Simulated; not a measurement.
# Structure types of InSb at a series of pressures

All-electron LAPW under PBE, scalar-relativistic, energies extrapolated to zero smearing, no spin–orbit coupling; spin polarisation is left out. At each pressure a set of structure types was relaxed with symmetry kept. The table gives H = E + pV above the lowest type of that row in meV/atom (up to 5 of noise); a dash means not tried or turned into another type. Real phases may be missing from the set. k spacings are near 0.17 to 0.21 Å⁻¹, smearing 0.05 to 0.1 eV.

Task: Among rocksalt, CsCl, zincblende, wurtzite, NiAs, distorted NiAs, which leads at -0.018, 4.1, 10, 22, 41, 73 GPa?

Result: zincblende at -0.018 GPa; rocksalt at 4.1 GPa; CsCl at 10 GPa; CsCl at 22 GPa; CsCl at 41 GPa; CsCl at 73 GPa.

```tsv
p (GPa)	V of the lowest (Å³/atom)	rocksalt	CsCl	zincblende	wurtzite	NiAs	distorted NiAs
-0.018	36.54	147	238	0	11	171	–
4.1	27.06	0	45	31	41	32	–
10	23.67	9	0	256	265	48	–
22	21.30	113	0	730	737	149	–
41	19.10	269	0	1380	–	–	274
73	16.97	495	0	2294	–	–	67
```

Time and hardware: 30 timed runs behind this (inputs of 2 to 4 atoms) took 18 s to 2.3 min of wall time each (median 44 s), on one thread of various Arm Neoverse and Intel Xeon processors. The hosts were shared, so the times are rough. The program was a development build.
